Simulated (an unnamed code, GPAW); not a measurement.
**C(111) with CH2F on 25 % of the top atoms and H on the rest: bands and core levels**

What would XPS and angle-resolved spectra of C(111) with CH2F on 25 % of the top atoms and H on the rest look like?

Method: DFT, PBE, plane-wave PAW, default files, scalar-relativistic, in the first sound run; inputs show where later runs differ, in the unnamed code and GPAW 26.7.0.

This is a report of a sequence of runs, with most program output left out.

## Step 1: The starting structure

The cell holds 35 atoms: 1 F, 9 H and 25 C. Cell: a = 5.044 Å, b = 5.044 Å, c = 21.668 Å, α = 90.0°, β = 90.0°, γ = 60.0°. It derives from C. How the cell was made: terminated face; group: CH2F; share of top atoms: 0.25; rest: H; oxygen in back bonds: 0; lower face: H. Regions: ad, 7 atoms (1 C, 1 F and 5 H); L1, 4 atoms (4 C); L2, 4 atoms (4 C); L3, 4 atoms (4 C); mid, 4 atoms (4 C); rest, 12 atoms (8 C and 4 H). Vacuum lies along c.

## Step 2: Relaxing the atoms

The cut or typed positions aren't at rest, and spectra shift with geometry, so the relaxation comes first. 12 atoms are held to stand for the bulk. A dipole correction cancels the field between unlike faces.

Contents of input.yaml:

```yaml
crystal:
  lattice:
    - [5.044499777, 0.0, 0.0]
    - [2.5222498885, 4.3686649563, 0.0]
    - [0.0, 0.0, 21.6679089229]
  atoms:
    - { symbol: F, position: [5.7994e-05, 0.254204333, 0.676941599] }
    - { symbol: H, position: [0.794347229, 4.5744e-05, 0.672933829] }
    - { symbol: H, position: [0.205607609, 0.79434781, 0.672933829] }
    - { symbol: C, position: [0.0, 0.0, 0.655977878] }
    - { symbol: H, position: [0.5, 0.0, 0.635209838] }
    - { symbol: H, position: [0.0, 0.5, 0.635209838] }
    - { symbol: H, position: [0.5, 0.5, 0.635209838] }
    - { symbol: C, position: [0.0, 0.0, 0.588135614] }
[... 23 atom lines left out ...]
    - { symbol: H, position: [0.0, 0.0, 0.323058401] }
    - { symbol: H, position: [0.5, 0.0, 0.323058401] }
    - { symbol: H, position: [0.0, 0.5, 0.323058401] }
    - { symbol: H, position: [0.5, 0.5, 0.323058401] }
kpoints:
  mp_grid: { grid: [6, 6, 1] }
scf:
  occupations: { method: fermi_dirac, width: 0.02 }
  n_extra_bands: 25
hamiltonian:
  xc: pbe
  pseudopotentials: { kind: paw }
output:
  forces: true
  write_potential: true
  volumetric_format: []
efield:
  axis: 3
  dipole_correction: true
relax:
  f_tol: 0.03
  max_steps: 70
  constraints: [{ sites: [23, 24, 25, 26, 27, 28, 29, 30, 31, 32, 33, 34] }]
```

Launch:

```console
> dft run input.yaml --threads 8 --pin off --max-ram 24576MiB --backend cpu --events-out ev --progress --plain --runs-dir out
```

Elapsed: 75 s, on 8 threads of Arm Neoverse V1, shared host; peak memory 2 GiB.

Relaxation path:

| step | energy less that of the first step (eV) | largest force component (eV/Å) |
| --- | --- | --- |
| 1 | 0.0000 | 4.3162 |
| 2 | -0.9600 | 1.5952 |
| 3 | -1.1993 | 0.2832 |
| 4 | -1.2185 | 0.1578 |
| 5 | -1.2194 | 0.0767 |
| 6 | -1.2196 | 0.0152 |
| 7 | -1.2196 | 0.0150 |

The atoms that moved most (Å):

| atom | dx | dy | dz | length |
| --- | --- | --- | --- | --- |
| F1 | -0.094 | -0.173 | 0.442 | 0.483 |
| H3 | -0.107 | -0.114 | 0.137 | 0.208 |
| C4 | -0.065 | -0.097 | 0.146 | 0.187 |
| H2 | -0.062 | -0.110 | 0.132 | 0.183 |
| H5 | -0.047 | 0.018 | 0.048 | 0.070 |
| H7 | 0.017 | -0.036 | 0.051 | 0.064 |
| C8 | 0.003 | 0.002 | 0.050 | 0.050 |
| H6 | 0.015 | 0.007 | 0.041 | 0.044 |

Numbers from this step:

| Item | Value |
| --- | --- |
| free energy | -7222.9202 eV |
| Fermi energy | 2.895 eV |
| symmetry operations | 1 |
| gap on the k-mesh | 2.912 eV |
| ionisation potential, upper face | 4.575 eV |
| upper vacuum level less the lowest empty level (Kohn–Sham affinity) | 1.663 eV |
| ionisation potential, lower face | 3.715 eV |

The relaxation ends 35 meV an atom lower, with a largest force component of 0.015 eV/Å on the free atoms.

## Step 3: Bands by layer

This is the main run. States are solved along the surface zone's path and weighed by where they lie along the normal, since photoemission sees the top layers. The cell holds 4 small cells, so the bands are unfolded.

Contents of input.yaml:

```yaml
crystal:
  lattice:
    - [5.044499777, 0.0, 0.0]
    - [2.5222498885, 4.3686649563, 0.0]
    - [0.0, 0.0, 21.6679089229]
  atoms:
    - { symbol: F, position: [0.001261335, 0.2146851626, 0.6973229059] }
    - { symbol: H, position: [0.7946680697, -0.0251798682, 0.6790222888] }
    - { symbol: H, position: [0.1975247891, 0.7682747473, 0.6792705507] }
    - { symbol: C, position: [-0.0018483696, -0.022243615, 0.662731736] }
    - { symbol: H, position: [0.4886091315, 0.0040543757, 0.6374420376] }
    - { symbol: H, position: [0.0023121195, 0.5015118652, 0.6371077172] }
    - { symbol: H, position: [0.5074548406, 0.4917957489, 0.6375434694] }
    - { symbol: C, position: [0.0004924823, 0.0003823927, 0.5904432122] }
[... 23 atom lines left out ...]
    - { symbol: H, position: [0.0, 0.0, 0.323058401] }
    - { symbol: H, position: [0.5, 0.0, 0.323058401] }
    - { symbol: H, position: [0.0, 0.5, 0.323058401] }
    - { symbol: H, position: [0.5, 0.5, 0.323058401] }
kpoints:
  mp_grid: { grid: [6, 6, 1] }
scf:
  occupations: { method: fermi_dirac, width: 0.02 }
  n_extra_bands: 25
hamiltonian:
  xc: pbe
  pseudopotentials: { kind: paw }
output:
  forces: true
  write_potential: true
  volumetric_format: []
  dos:
    projected:
      site_lists:
        adsorbate: [3, 0, 1, 2, 4, 5, 6]
        layer_1: [7, 8, 9, 10]
        layer_2: [11, 12, 13, 14]
        layer_3: [15, 16, 17, 18]
        middle: [19, 20, 21, 22]
        other_layers: [23, 24, 25, 26, 27, 28, 29, 30, 31, 32, 33, 34]
    de: 0.05
    e_range: [-30, 12]
    method: { smearing: { sigma: 0.12, scheme: gaussian } }
  eigenstates:
    kpoints:
      - [0.33333333, -0.33333333, 0.0]
      - [0.25, -0.375, 0.0]
      - [0.16666667, -0.41666667, 0.0]
      - [0.08333333, -0.45833333, 0.0]
      - [0.0, 0.5, 0.0]
      - [-0.08333333, 0.45833333, 0.0]
      # [... 29 more points ...]
      - [0.25, 0.5, 0.0]
      - [0.29166667, -0.41666667, 0.0]
    e_range: [-8.0, 6.0]
    unfold:
      supercell_matrix: [[2, 0, 0], [0, 2, 0], [0, 0, 1]]
      layers:
        axis: 3
        edges: [0.138454, 0.426071, 0.426171, 0.573897, 0.573997, 0.881925]
efield:
  axis: 3
  dipole_correction: true
```

Run time: 77 s. Hardware: 8 threads; peak memory 2.8 GiB.

This step gave:

```
Fermi energy                                                        : 2.887 eV
gap on the k-mesh                                                   : 2.913 eV
zero of energy                                                      : valence-band maximum
share of occupied states in no projected shell                      : 0.0038 of the occupied states in the window
upper vacuum level less the lowest empty level (Kohn–Sham affinity) : 1.662 eV
```

A(k,E), total over k along the path and E. Zero: valence-band maximum.

Ten even steps from '_' (0.01 eV⁻¹) to '@' (3.53 eV⁻¹), each cell a mean:
```
--------..::++****++**%%@@@@**--::==++========----::..::--==
__....::::__..==----====++++====++==--..--====--====::..____
________::--..::------::::::::--==++====--::--++--........__
__________::==..::==--------------..::==--::::..____________
____________..==::..::--------....--==..____________________
______________..==--::......::--==::________________________
__________________::==========--..__________________________
______________________..::....______________________________
____________________________________________________________
____________________________________________________________
____________________________________________________________
______________________--++==..______________________________
__________________..==++--==++--..__________________________
______________..--==**##@@@@**++==::________________________
__________..::::--++**++++==****==++==..____________________
________..::..::==++==**==++**====::--**==..________________
______::::__..++====++..__..--++++----..--******==::..______
....--::..::**++++++--......::--++**--++--::::::--====::....
::----::::++++++++++::::::::::--====++----======--::--==--::
%%**==::--++==--==::..______....::----==++--::::----..::++%%
==------++--::==--..............--::--::::==++++==++==--====
::::::----::==--..____......____..--::::::::::::====****--::
```
Columns: k along the path (Å⁻¹) from 0 to 3.93; rows upwards: E (eV) from -6.24 to 7.16.

A(k,E), top over k along the path and E. Zero: valence-band maximum.

Ten even steps from '_' (0.00 eV⁻¹) to '@' (0.90 eV⁻¹), each cell a mean:
```
==------::--++##**++**%%%%%%**==--++**++++++++++==::..::--==
..::::--::....--++==++++****++++++==::::--====--====--::....
::::::..::------==++==------==++++++++++==----====--------::
::::::::::--++==----==++**++++------++==::::::::........::::
::::......::::++++::............==**==..________________..::
________________--##**--::--++%%==____......______......____
____________________--**%%##==..____________......__________
____________________________________________________________
____________________________________________________________
____________________________________________________________
____________________________________________________________
______________________::--::________________________________
__________________..::--::::--::____________________________
______________..::--++##@@@@**==--..________________________
__________..::::::==**==----++++--==--..____________________
________..::__..--++----::--==--==::::==--..________________
______::::....====----......::====----::--========::..______
----====--==##****++--::::::--==++**++**++--------======----
--------==++++++++==----------==++====--==******==--======--
##**==----========::............--==----====----==--::--++##
==------====--==--::::::::::::::------::::--======++++--====
====::--==--==--........::::....::------::::------==****====
```
Columns: k along the path (Å⁻¹) from 0 to 3.93; rows upwards: E (eV) from -6.24 to 7.16.

A(k,E), middle over k along the path and E. Zero: valence-band maximum.

Values in eV⁻¹, 12 rows by 16 columns, each cell a mean:
```
0.25 0.27 0.14 0.30 0.54 0.70 0.99 0.84 0.36 0.26 0.29 0.45 0.37 0.45 0.24 0.25
0.06 0.05 0.07 0.05 0.07 0.10 0.12 0.12 0.17 0.33 0.40 0.47 0.68 0.26 0.09 0.06
0.02 0.02 0.02 0.04 0.05 0.04 0.04 0.04 0.04 0.08 0.10 0.06 0.04 0.02 0.01 0.02
0.00 0.00 0.00 0.01 0.02 0.06 0.06 0.06 0.04 0.02 0.01 0.02 0.02 0.01 0.01 0.00
0.00 0.00 0.00 0.01 0.01 0.02 0.03 0.02 0.01 0.01 0.01 0.01 0.01 0.01 0.00 0.00
0.00 0.00 0.00 0.01 0.02 0.03 0.07 0.05 0.02 0.01 0.01 0.01 0.01 0.01 0.00 0.00
0.00 0.01 0.01 0.02 0.05 0.41 0.80 0.70 0.20 0.03 0.02 0.01 0.01 0.01 0.01 0.00
0.01 0.01 0.03 0.24 0.51 0.91 0.94 0.91 0.81 0.52 0.08 0.03 0.02 0.02 0.01 0.01
0.02 0.04 0.34 0.26 0.67 0.89 1.03 1.05 0.76 0.49 0.75 0.56 0.32 0.11 0.03 0.02
0.11 0.37 0.22 0.65 0.76 0.67 0.17 0.30 0.79 0.74 0.38 0.44 0.59 0.68 0.38 0.10
0.92 0.50 0.62 0.71 0.73 0.22 0.11 0.12 0.47 0.62 0.72 0.55 0.40 0.33 0.44 0.86
0.35 0.41 0.53 0.47 0.45 0.11 0.12 0.11 0.20 0.42 0.37 0.56 0.73 0.69 0.69 0.42
```
Columns: k along the path (Å⁻¹) from 0 to 3.93; rows upwards: E (eV) from -6.24 to 7.16.

A(k,E), bottom over k along the path and E. Zero: valence-band maximum.

Ten even steps from '_' (0.00 eV⁻¹) to '@' (1.40 eV⁻¹), each cell a mean:
```
========....----==--==++++++==::..::====--======::..::--====
____..--==____::..::::::----::::::::....==++==------::..____
________--==......................::::--==::::--::..________
__________--++__..................__::++--::..______________
____________::**..__..........____--**::____________________
______________::**--__________..**++..______________________
________________..++##++==++****::__________________________
____________________..::==--..______________________________
____________________________________________________________
____________________________________________________________
____________________________________________________________
______________________--++==..______________________________
__________________..====----==::____________________________
______________..::--++##@@@@**==--..________________________
____________::..--++**==----****--==--..____________________
________....__::==++----::::--====::::==--..________________
______....__..==----::______..==------..::======--..________
____........++--====..______..::====--==--......::--::..____
..::::::::========--..........::------::--======--::------..
##++==::--==------..__________..::--::::----::::==--..::==##
==::::--==--::--::....__________..::::....--------++==--====
..::::----::--::__________________::::::....::::::--**++::..
```
Columns: k along the path (Å⁻¹) from 0 to 3.93; rows upwards: E (eV) from -6.24 to 7.16.

Peaks of A(k,E) at the labelled points: for each region the eleven nearest the zero at most, each over 6 % of that point's highest, less those above the energy where the solved bands run out; weight and spread sum the levels within three half widths or 0.3 eV, so near peaks share levels. Peaks of the spectral function, the first 40 of 99 rows:

| point | weight on | E (eV) | A (1/eV) | weight near the peak | rms spread of levels (eV) |
| --- | --- | --- | --- | --- | --- |
| K | total | -5.68 | 1.435 | 0.664 | 0.114 |
| K | total | -4.92 | 4.495 | 3.288 | 0.195 |
| K | total | -3.44 | 0.556 | 0.292 | 0.127 |
| K | total | 4.62 | 0.41 | 0.172 | 0.038 |
| K | total | 5.1 | 0.369 | 0.129 | 0.045 |
| K | total | 5.56 | 0.585 | 0.243 | 0 |
| K | top | -5.7 | 0.602 | 0.318 | 0.117 |
| K | top | -4.92 | 0.777 | 0.645 | 0.22 |
| K | top | -4.62 | 0.705 | 0.626 | 0.211 |
| K | top | -3.44 | 0.44 | 0.262 | 0.126 |
| K | top | -1.8 | 0.062 | 0.028 | 0.06 |
| K | top | 4.62 | 0.353 | 0.154 | 0.037 |
| K | top | 5.1 | 0.294 | 0.108 | 0.045 |
| K | top | 5.56 | 0.438 | 0.188 | 0 |
| K | top | 6.88 | 0.423 | 0.372 | 0.188 |
| K | top | 7.1 | 0.432 | 0.431 | 0.242 |
| K | middle | -5.68 | 0.391 | 0.167 | 0.119 |
| K | middle | -4.92 | 2.413 | 1.448 | 0.139 |
| K | bottom | -5.68 | 0.442 | 0.179 | 0.103 |
| K | bottom | -5.2 | 0.927 | 0.791 | 0.151 |
| K | bottom | -4.9 | 1.305 | 1.193 | 0.234 |
| K | bottom | -4.62 | 1.116 | 0.901 | 0.156 |
| Γ | total | -5.9 | 0.818 | 0.353 | 0 |
| Γ | total | -5.18 | 0.726 | 0.362 | 0.08 |
| Γ | total | -3.94 | 1.425 | 0.715 | 0.087 |
| Γ | total | -1.98 | 4.448 | 1.995 | 0.004 |
| Γ | total | -1.08 | 5.643 | 2.909 | 0.059 |
| Γ | total | 0 | 4.387 | 1.996 | 0.003 |
| Γ | total | 2.92 | 2.313 | 0.99 | 0 |
| Γ | total | 3.38 | 1.849 | 0.735 | 0 |
| Γ | total | 4.42 | 2.262 | 0.974 | 0 |
| Γ | total | 5.08 | 2.014 | 0.962 | 0.12 |
| Γ | total | 6.8 | 4.833 | 3.723 | 0.207 |
| Γ | top | -5.9 | 0.343 | 0.147 | 0 |
| Γ | top | -5.18 | 0.285 | 0.141 | 0.082 |
| Γ | top | -3.92 | 0.63 | 0.35 | 0.113 |
| Γ | top | -1.98 | 0.593 | 0.252 | 0.004 |
| Γ | top | -1.08 | 1.455 | 0.757 | 0.059 |
| Γ | top | 0 | 0.646 | 0.286 | 0.003 |
| Γ | top | 3.38 | 1.416 | 0.657 | 0 |

[end of part 1 of 3]

[Logs are printed without paths, hosts, clocks, repeated set-up lines and the standing remarks that a program may print on its own settings, such as how far it seeks lower states.]

[Hosts, paths, dates, database ids (printed as entryN), source tags and the programs' standing remarks are cut or masked in the printed files.]

[Maps of the electrostatic potential energy from the unnamed code leave out the sawtooth potential of an applied field or a dipole correction, so their vacuum need not be flat; work functions include it.]
